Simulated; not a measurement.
What relativity does to TiAu

```yaml
crystal:
  lattice:
    - [3.26373, 0.00000, 0.00000]
    - [0.00000, 3.26373, 0.00000]
    - [0.00000, 0.00000, 3.26373]
  atoms:
    - { symbol: Ti, position: [0.50000, 0.50000, 0.50000] }
    - { symbol: Au, position: [0.00000, 0.00000, 0.00000] }
```

The cell comes from a relaxation on PAW files under the same functional, begun from a database entry that needn't be the ground state.

All-electron LAPW under PBE, with a Γ-centred 13×13×13 k mesh, Fermi–Dirac smearing of 0.05 eV, no spin polarisation. The basis error target is 0.5 meV/atom. The same cell is solved at each level of relativity (Schrödinger's equation, the scalar-relativistic one, Dirac's), and each level may then relax the cell.

The elements are taken as Au fcc, Ti hcp, each relaxed on PAW files under the same functional and computed by the same method as the compound; zero-point and thermal terms are left out. Formation energies keep the scalar-relativistic cells of compound and elements, so at the other levels neither side is at rest.

| level | P at the cell (GPa) | gap (eV) | ΔE(formation) at the fixed cells (eV/atom) | relaxed V (Å³/atom) |
| --- | --- | --- | --- | --- |
| scalar-relativistic | -0.05 | 0.00 | -0.318 | 17.38 |
| non-relativistic | ? | 0.00 | 0.350 | 19.61 |
| with spin–orbit coupling | ? | 0.00 | -0.351 | 17.27 |

Question: Fill in "P at the cell (GPa)" for the row "with spin–orbit coupling".

Answer: -0.91.

Question: Give the missing entry: row "non-relativistic", column "P at the cell (GPa)".

Answer: 15.77.

Question: Does scalar relativity shrink or swell this crystal?

Answer: It shrinks it by 11.4 % in volume against the non-relativistic cell.

Question: How do the Löwdin populations move when relativity is switched off?

Answer: Ti 3d 2.93 → 3.01, Au 6s 1.22 → 1.09, Au 5d 9.55 → 9.68 electrons an atom. The projections hold only the shells that the free atoms fill, so charge of other character is partly counted to these shells and partly left out.

Run times: 6 timed runs behind this (inputs of 2 atoms) needed 36 s to 16 min of wall time each (median 87 s), on one thread of Arm Neoverse V2. Launch command: `dft run input.yaml --threads 1 --pin off --max-ram 2048MiB --backend cpu --events-out ev --progress --plain --runs-dir out`. The hosts were shared, so the times are rough. The program was a development build.
